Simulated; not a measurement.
# An extra electron or hole in a frame of liquid Al2O3 from 2500 K (125 atoms), part 2 of 4

Does an extra electron or hole in a frame of liquid Al2O3 from 2500 K (125 atoms) stay spread out, or do the atoms trap it?

Kohn-Sham DFT, PBE, PAW (set soft_2), plane waves.

The cell: 50 Al and 75 O. The starting topology of bonds comes from the classical model. Only the Γ point is sampled, in a cell whose shortest periodic width is 11 Å. The liquid is relaxed first.

So far. Step 2 (Single point at the start): The r.m.s. force at the start is 2.2 eV/Å. Step 3 (Relaxation): The relaxation converged after 25 steps, 50.0 eV below its start, with a largest force component of 0.022 eV/Å.

### Step 4. Single point at the relaxed geometry

One more single point at the end of the walk gives the fuller output and checks the residual forces.

The input, input.yaml:

```yaml
crystal:
  lattice:
    - [11.4632, 0.0, 0.0]
    - [0.0, 11.4632, 0.0]
    - [0.0, 0.0, 11.4632]
  atoms:
    - { symbol: Al, position: [0.6712, 0.60241, 0.01352] }
    - { symbol: Al, position: [0.32207, 0.6309, 0.32344] }
    - { symbol: Al, position: [0.39222, 0.84645, 0.36754] }
    - { symbol: Al, position: [0.78584, 0.38063, 0.90635] }
    - { symbol: Al, position: [0.15086, 0.53775, 0.07464] }
    - { symbol: Al, position: [0.73617, 0.4044, 0.33751] }
    [... 113 atom lines left out ...]
    - { symbol: O, position: [0.82102, 0.49681, 0.4452] }
    - { symbol: O, position: [0.29084, 0.52342, 0.99355] }
    - { symbol: O, position: [0.45743, 0.70856, 0.30599] }
    - { symbol: O, position: [0.45544, 0.27601, 0.02351] }
    - { symbol: O, position: [0.26355, 0.7428, 0.41594] }
    - { symbol: O, position: [0.7065, 0.91569, 0.93786] }
kpoints:
  mp_grid: { grid: [1, 1, 1] }
hamiltonian:
  xc: pbe
scf:
  occupations: { method: gaussian, width: 0.05 }
output:
  forces: true
  stress: true
  populations: intrinsic
  dos:
    method: { smearing: { sigma: 0.15 } }
    de: 0.1
    projected: { site_lists: { Al: [Al], O: [O] } }
  eigenvalues: true
  write_density: true
  write_potential: true
  volumetric_format: npy
```

Started as:

```sh
dft run input.yaml --threads 4 --pin off --max-ram 8192MiB --backend cpu --events-out ev --progress --plain --runs-dir out
```

Numbers of over 12 decimals in the logs are rounded to 6 here.

Log:

```text
[...]
Crystal: 125 atoms, lattice volume = 1506.321 Å³
Basis set: ecut = 420 eV, 29423 PW (Γ), exchange–correlation on 160×160×160 points (8 copies of the dense FFT grid, shifted against one another)
Bands: 425, of which v1, the nominal top of the filled ones, is band 300 counted from 1 (299 counted from 0)
Symmetry: 1 space group operations
[...]
k-points: 1
[...]
SCF iter   1: F=—  HF=-69595.832798 eV  |F-HF|=—  |Δ(HF+E_count)|=         —  Δρ=2.35e-3  dr2=9.56e-2  ethr=1.77e-3  ⟨swp⟩=6.0  Hψ=1893  notcnv=0  defer=48
[...]
SCF iter   9: F=-69595.834731 eV  HF=-69595.834731 eV  |F-HF|=1.10e-8  |Δ(HF+E_count)|=   4.14e-8  Δρ=1.54e-6  dr2=3.32e-8  ethr=1.67e-11  ⟨swp⟩=18.0  Hψ=3695  notcnv=0
SCF 1 converged in 9 iterations: F = -69595.834731 eV  dr2 = 3.32e-8
[...]
SCF converged after 9 iterations
Free energy (F): -69595.834731 eV
[...]
Internal energy: -69595.834731 eV  (E = F + TS)
E sigma→0 (E₀):  -69595.834731 eV
Fermi energy:    6.214268 eV
[...]
--- Forces (eV/Å), atoms counted from 1 ---
  atom   1  Al     0.00700338     0.00807365    -0.00646380
  atom   2  Al     0.00275385     0.00249286     0.00291100
  atom   3  Al     0.00052550     0.00075459     0.00102639
  atom   4  Al     0.00854907    -0.00516114     0.00432762
  atom   5  Al    -0.00942203     0.00804448     0.02252483
  atom   6  Al     0.00045595     0.00146775    -0.00157344
  atom   7  Al     0.00298634    -0.00187725    -0.00837348
  atom   8  Al     0.00114211     0.00230972     0.00181853
  atom   9  Al    -0.00108252     0.01070315    -0.00663237
  atom  10  Al     0.00405365     0.00223482     0.00911078
  atom  11  Al    -0.00136045     0.00488037    -0.00949275
  atom  12  Al     0.00241124    -0.00159080     0.01472695
  atom  13  Al    -0.01110610     0.00562683    -0.00022265
  atom  14  Al     0.00187069    -0.00133096    -0.00436832
[...]
atom 124  O     -0.00652005     0.00405205     0.00487017
  atom 125  O      0.00519310    -0.00079905    -0.00052109
  max |Σ_I F_I| component: 7.51e-5 eV/Å
--- Stress (GPa, compression-positive) ---
       -5.406879       0.095245      -1.190765
        0.095235      -1.377796      -0.628203
       -1.190772      -0.628208      -4.309966
  P = ⅓ Tr σ = -3.6982 GPa (-36.982 kbar)
--- Band table (eV) ---
[...]
--- intrinsic populations: 125 sites ---
  site symbol       q [e]
     0     Al      1.6470
     1     Al      1.6364
     2     Al      1.6507
[...]
124      O      6.8853
  spilling = 0.000000 (of n_electrons = 600.000000)
```

Wall time 24 s (4 threads of Arm Neoverse V2, shared host); peak memory 2 GiB; 91 s of CPU time.

Read from the output:

| Property | Result |
| --- | --- |
| free energy | -69595.8347 eV |
| free energy per atom | -556.7667 eV/atom |
| SCF cycles | 9 |
| pressure | -3.698 GPa |
| r.m.s. force component | 0.00548 eV/Å |
| longest force | 0.02571 eV/Å |
| Fermi energy | 6.214 eV |
| gap (highest filled to lowest empty level) | 2.185 eV |

Intrinsic-atomic-orbital charges by element and coordination:

```
element  coordination  atoms  mean charge (e)  spread   least    most
     Al           all     50             1.34  0.0282    1.27    1.40
     Al             4     35             1.35  0.0248    1.30    1.40
     Al             5     14             1.32  0.0172    1.29    1.35
     Al             6      1             1.27       0    1.27    1.27
      O           all     75           -0.895  0.0203  -0.957  -0.842
      O             2     10           -0.929  0.0167  -0.957  -0.911
      O             3     64           -0.891  0.0141  -0.925  -0.850
      O             4      1           -0.842       0  -0.842  -0.842
```

States in the cell by windows of 1 eV, zero at the Fermi level; the larger projections on atomic orbitals stand beside the total:

```
from (eV)  to (eV)  total   O p  Al p  Al s  O s
      -18      -17   10.8   0.1   1.5   0.6  8.7
      -17      -16    1.9   0.0   0.3   0.1  1.5
      -16       -9    0.0   0.0   0.0   0.0  0.0
       -9       -8   29.2  21.7   1.9   5.0  0.5
       -8       -7   47.1  35.6   4.6   5.6  1.1
       -7       -6   62.7  49.5   8.4   3.1  1.3
       -6       -5   78.8  66.5   8.6   1.7  1.2
       -5       -4   87.5  79.0   5.8   0.7  0.9
       -4       -3   81.7  77.0   2.7   0.3  0.6
       -3       -2   53.4  50.9   1.4   0.1  0.3
       -2       -1    8.9   8.5   0.3   0.0  0.1
       -1        0    0.5   0.5   0.0   0.0  0.0
        0        1    0.3   0.0   0.0   0.2  0.1
        1        2    1.7   0.0   0.1   1.1  0.5
        2        3    5.9   1.0   2.0   1.6  1.2
        3        4   15.3   2.4   6.0   3.5  2.7
        4        5   30.9   4.4  14.6   5.6  4.0
```

Between -22 and -18 eV lie 137 more states.

The levels nearest the highest filled one (over half full), pooled over k-points and spins:

```
level less the highest filled one (eV)  occupation
                                 -1.04           2
                                -0.887           2
                                -0.831           2
                                -0.733           2
                                -0.495           2
                                     0           2
                                  2.19           0
                                  3.61           0
                                  3.94           0
                                  3.98           0
                                  4.16           0
                                  4.26           0
```

Valence density in the ac plane at fractional y = 0.346, with atoms of Al and O within 0.2 Å of it. It is the smooth field of the valence electrons, not physical close to the nuclei.

Ten steps, logarithmic in the rise over the least value, from '0' (0.0 e/Å³) to '9' (6.7 e/Å³), each cell a mean:
```
24576531000112332111222123565432
23455432111111111124554311333211
11233221234543211247997421233321
11111111357986321357997533467642
22222111358996421245775323689863
22333211246775332222332112589853
23333211123443455421100001355532
33322111221234688641000000112223
54321234432134799742000000000134
65422468753223566531100000000245
44323589963111223222210000000124
22212478753100011244431000000012
12211244431000012478863100000001
23221222211000013589974210000001
23322333211001112467753211221111
22234566421122332233332123455422
11235898632246653211222235798642
11135788632468985212454335799742
22223455322468985324788533576532
22221111111245653236899642232212
22211000000112331124677532221111
22211000000012332112333222343321
12332210000123454211111113576532
23555421000124554211000124687642
```
Columns run along a (11.5 Å), rows up along c (11.5 Å). Atoms in or near the plane, at fractional coordinates: Al at (0.03, 0.28), O at (0.44, 0.24), O at (0.65, 0.86), O at (0.61, 0.43), O at (0.35, 0.81), O at (0.88, 0.79), O at (0.23, 0.55), O at (0.49, 0.65), O at (0.67, 0.18), O at (0.86, 0.28).

Electrostatic potential energy in the ac plane at fractional y = 0.346, with atoms of Al and O within 0.2 Å of it. With pseudopotentials it is smooth inside the atoms' cores, unlike the true potential.

Ten even steps from '_' (-34 eV) to '@' (10 eV), each cell a mean:
```
******==++%%@@%%%%@@@@@@@@@@@@@@@@@@@@@@@@@@%%##**++****##%%%%**
%%%%%%####%%%%####%%@@@@@@@@@@@@@@@@@@@@%%%%%%**++++++**%%@@@@%%
%%@@@@@@@@%%##****##%%%%@@@@@@%%%%%%%%++....==++++++++**%%@@@@@@
%%%%%%@@@@%%%%######--..::####**++++##--____--##**++**++==**%%%%
****##%%@@@@@@%%%%##..____++**==++++**##++++%%@@%%%%**____..**##
++++**%%@@@@@@@@@@%%++--++####++++++**%%@@@@@@@@@@@@%%::__::****
++++##%%@@@@@@@@%%##****##%%%%##**##%%@@@@@@@@@@@@@@@@%%##%%%%##
%%%%%%@@@@@@@@@@##++====++##++....++@@@@@@@@@@@@@@@@@@@@@@@@@@%%
%%%%%%%%@@@@@@%%##**====**##==____==%%@@@@@@@@@@@@@@@@@@@@@@@@%%
**####%%%%@@++::--**####%%%%%%**++%%%%%%%%@@@@@@@@@@@@@@@@@@@@%%
%%%%%%%%%%%%..____++@@@@@@@@@@@@@@%%%%%%%%@@@@@@@@@@@@@@@@@@@@@@
@@@@%%%%%%%%++::--##@@@@@@@@@@@@@@@@%%%%%%@@@@@@@@@@@@@@@@@@@@@@
@@@@@@@@%%%%####%%%%@@@@@@@@@@@@@@%%++..::##@@@@@@@@@@@@@@@@@@@@
@@@@@@@@%%####**##%%@@@@@@%%%%%%%%##::____==%%%%%%@@@@@@@@@@@@@@
%%%%%%@@@@%%%%##%%%%@@@@@@%%%%######**----####****##@@@@@@@@@@@@
++++**%%@@##++**%%%%%%%%@@%%%%####%%%%@@%%##++==++**%%%%%%@@%%##
****++**##::__..**####%%%%##**##%%%%@@@@@@%%**++++**==....**##++
####++**%%--..::******##++____::%%@@@@@@@@%%%%##%%%%--____++##++
++++**##@@@@%%%%%%****##++..__::%%%%%%%%==..::##@@@@%%++**%%%%**
%%%%%%@@@@@@@@@@%%%%%%%%%%##****++++****..____++%%%%@@@@@@@@@@%%
%%%%@@@@@@@@@@@@@@@@@@@@@@@@##++****++**++--++%%%%%%%%@@@@@@@@@@
####%%@@@@@@@@@@@@@@@@@@@@@@%%++****++**%%@@@@@@@@@@@@@@@@@@%%##
==++**%%@@@@@@@@@@@@@@@@@@@@%%##**++**##%%@@@@@@@@@@%%++++%%##++
====++##%%@@@@@@@@@@@@@@@@@@@@@@%%%%%%@@@@@@@@@@%%%%**::::####++
```
Columns run along a (11.5 Å; values clipped at the 3rd and 97th percentile), rows up along c (11.5 Å). Atoms in or near the plane, at fractional coordinates: Al at (0.03, 0.28), O at (0.44, 0.24), O at (0.65, 0.86), O at (0.61, 0.43), O at (0.35, 0.81), O at (0.88, 0.79), O at (0.23, 0.55), O at (0.49, 0.65), O at (0.67, 0.18), O at (0.86, 0.28).

Between filled and empty levels lie 2.19 eV (at Γ alone); a semilocal functional tends to put such gaps too low. In a disordered cell it changes from sample to sample and from frame to frame. Mean intrinsic-atomic-orbital charges: Al +1.34, O -0.90 e. The largest share in the top eV of filled states is O p (96 % of the projected weight), and in the lowest eV of empty states Al s (64 % of the projected weight).

### Step 5. An extra electron, atoms held

The electron count changes by one with the atoms held: a vertical process, on a uniform background, with spin and a narrow Fermi–Dirac smearing. Its energy against the neutral cell hangs on the program's zero of potential.

The input, input.yaml:

```yaml
crystal:
  lattice:
    - [11.4632, 0.0, 0.0]
    - [0.0, 11.4632, 0.0]
    - [0.0, 0.0, 11.4632]
  atoms:
    [... the 125 atom lines of step 4 ...]
total_charge: -1
kpoints:
  mp_grid: { grid: [1, 1, 1] }
hamiltonian:
  xc: pbe
scf:
  occupations: { method: fermi_dirac, width: 0.01 }
  lower_state_search: "off"
output:
  forces: true
  stress: true
  populations: true
  dos:
    method: { smearing: { sigma: 0.15 } }
    de: 0.1
    projected: { site_lists: { Al: [Al], O: [O] } }
  eigenvalues: true
  write_density: true
  write_potential: true
  volumetric_format: npy
magnetization:
  spin_polarized: true
  initial_magnetization: 1
```

Log:

```text
[...]
Crystal: 125 atoms, lattice volume = 1506.321 Å³
Basis set: ecut = 420 eV, 29423 PW (Γ), exchange–correlation on 160×160×160 points (8 copies of the dense FFT grid, shifted against one another)
Bands: 426, of which v1, the nominal top of the filled ones, is band 301 counted from 1 (300 counted from 0)
Symmetry: 1 space group operations
[...]
k-points: 1
[...]
Starting moments: Σ|m| = 1 μB on 125 of 125 sites
[...]
SCF iter   1: F=—  HF=-69650.955474 eV  |F-HF|=—  |Δ(HF+E_count)|=         —  Δρ=5.86e-2 (↑5.80e-2 ↓5.86e-2)  dr2=2.24e2  dr2_m=2.36e-3  M=1.000 μB ∫|m|=1.002 μB  β_m=1.00  ethr=3.10e-3  ⟨swp⟩=6.0  Hψ=3652  notcnv=0  defer=66
[...]
spin=Collinear: Resta preconditioning applied to the charge; magnetization (m = ρ↑ − ρ↓) channel mixes plain (no charge-response kernel on spin).
SCF iter   2: F=—  HF=-69599.964887 eV  |F-HF|=—  |Δ(HF+E_count)|=         —  Δρ=2.57e-2 (↑2.56e-2 ↓2.57e-2)  dr2=4.84e1  dr2_m=3.30e-4  M=0.699 μB ∫|m|=0.734 μB  β_m=0.30  ethr=3.10e-3  ⟨swp⟩=2.0  Hψ=1594  notcnv=0  defer=238
[...]
SCF iter   8: F=—  HF=-69588.551881 eV  |F-HF|=—  |Δ(HF+E_count)|=   8.73e-3  Δρ=1.58e-4 (↑1.48e-4 ↓1.58e-4)  dr2=1.67e-3  dr2_m=1.96e-5  M=0.694 μB ∫|m|=0.729 μB  β_m=0.30  ethr=1.11e-6  ⟨swp⟩=2.5  Hψ=1079  notcnv=0  defer=236
[...]
spin-set hold released at iteration 8 (site moments contracting): the magnetisation degrees of freedom join the quasi-Newton model from the next iteration; the mixer history was flushed
SCF iter   9: F=—  HF=-69588.552474 eV  |F-HF|=—  |Δ(HF+E_count)|=   5.93e-4  Δρ=1.16e-4 (↑1.11e-4 ↓1.16e-4)  dr2=1.02e-3  dr2_m=1.16e-5  M=0.702 μB ∫|m|=0.738 μB  β_m=0.65  ethr=2.79e-7  ⟨swp⟩=2.0  Hψ=618  notcnv=0  defer=236
[...]
SCF iter  17: F=-69588.552999 eV  HF=-69588.552999 eV  |F-HF|=1.19e-9  |Δ(HF+E_count)|=   1.23e-8  Δρ=1.99e-7 (↑1.99e-7 ↓1.91e-7)  dr2=9.08e-10  dr2_m=2.91e-10  M=0.764 μB ∫|m|=0.806 μB  ethr=1.02e-12  ⟨swp⟩=5.5  Hψ=4292  notcnv=0
SCF 1 converged in 17 iterations: F = -69588.552999 eV  dr2 = 9.08e-10
[...]
SCF converged after 17 iterations
Magnetization: 0.7644 μB (300.8822 up, 300.1178 down)
Absolute magnetization: 0.8077 μB (∫|ρ↑−ρ↓|, with the PAW one-centre terms)
[...]
Per-site moments (μB) at R_I (Å): [(0.00123579, 0.746721), (0.00145834, 0.728688), (0.00135201, 0.728168), (0.000671011, 0.707628), (0.00157022, 0.739775), [...]
Free energy (F): -69588.552999 eV
[...]
Internal energy: -69588.545749 eV  (E = F + TS)
E sigma→0 (E₀):  -69588.549374 eV
Entropy (-TS):   -0.007250 eV (-0.058 meV/atom)
Fermi energy:    7.286276 eV
[...]
--- Forces (eV/Å), atoms counted from 1 ---
  atom   1  Al     0.04323184     0.00872692    -0.00052265
  atom   2  Al    -0.01234646    -0.07262421     0.03826951
  atom   3  Al     0.01948414    -0.03117947     0.02939302
  atom   4  Al     0.04703306    -0.03912368    -0.02971701
  atom   5  Al    -0.02204816    -0.03825375     0.02159708
  atom   6  Al     0.00999827    -0.00504262     0.03233010
  atom   7  Al     0.02246490    -0.00728764    -0.01759257
  atom   8  Al    -0.04357386    -0.01216640    -0.02068942
  atom   9  Al     0.06367983     0.00025664     0.02289993
  atom  10  Al     0.05799325     0.05808215     0.00316921
  atom  11  Al     0.01875429     0.04951693    -0.00652274
  atom  12  Al     0.08081106     0.01717932     0.05191249
  atom  13  Al    -0.00309574     0.00515690     0.04689707
  atom  14  Al     0.00166696     0.04061129    -0.03377783
[...]
atom 124  O      0.04983526     0.06303213    -0.00468443
  atom 125  O     -0.04854075    -0.01084064     0.03419712
  max |Σ_I F_I| component: 8.00e-5 eV/Å
--- Stress (GPa, compression-positive) ---
       -5.141542       0.085569      -1.160016
        0.085559      -1.226996      -0.577865
       -1.160023      -0.577870      -4.077377
  P = ⅓ Tr σ = -3.4820 GPa (-34.820 kbar)
--- Band table (eV) ---
[...]
--- Löwdin populations: 125 sites ---
  site symbol       q [e]    m [muB]
     0     Al      1.6534     0.0098
     1     Al      1.6458     0.0136
     2     Al      1.6575     0.0107
[...]
124      O      6.8273     0.0020
  spilling = 0.008519 (of n_electrons = 601.000000)
```

Wall time 78 s (4 threads); peak memory 3.4 GiB.

An extra electron, atoms held: the energy stands 7.28 eV above that of the reference, with a moment of 0.76 μB.

The levels nearest the highest filled one (over half full), pooled over k-points and spins:

```
level less the highest filled one (eV)  occupation
                                 -2.70           1
                                 -2.21           1
                                 -2.21           1
                                     0       0.882
                                0.0403       0.118
                                  1.44           0
                                  1.50           0
                                  1.75           0
```

Spin density in the ac plane at fractional y = 0.346, with atoms of Al and O within 0.2 Å of it.

Ten even steps from '0' (-1.26 × 1e-3 e/Å³) to '9' (7.00 × 1e-3 e/Å³), each cell a mean:
```
32122123332211111122222221111123
42111134432211122211111221111234
54221234321111222211132111111234
55432233212311222211473111112123
44322222113521122211121121136212
22211112211111122222111222113311
21111112222111111122222222111111
11111112222221131112222222221111
11111111122321265212222222221111
11122112312332122112222222221111
11222117921333221111222222211111
11222114411334432211112222211111
11222211112345553125311222211111
11122222223346774138102332211111
21122212223345664112112333211112
22211111122223332211123322111112
11111122111111111111122221253112
11111111111124421111111111231111
11111111222112111111122111111111
11111122333211111111233211111111
21112222333221111111111111111122
22222222332221111122211111111122
22111222322211111222222221111122
21111123332211111222222221132122
```
Columns run along a (11.5 Å), rows up along c (11.5 Å). Atoms in or near the plane, at fractional coordinates: Al at (0.03, 0.28), O at (0.44, 0.24), O at (0.65, 0.86), O at (0.61, 0.43), O at (0.35, 0.81), O at (0.88, 0.79), O at (0.23, 0.55), O at (0.49, 0.65), O at (0.67, 0.18), O at (0.86, 0.28).

[end of part 2 of 4]

[Logs are printed without paths, hosts, clocks, repeated set-up lines and the standing remarks that a program may print on its own settings, such as how far it seeks lower states.]

[Hosts, paths, dates, database ids (printed as entryN), source tags and the programs' standing remarks are cut or masked in the printed files.]
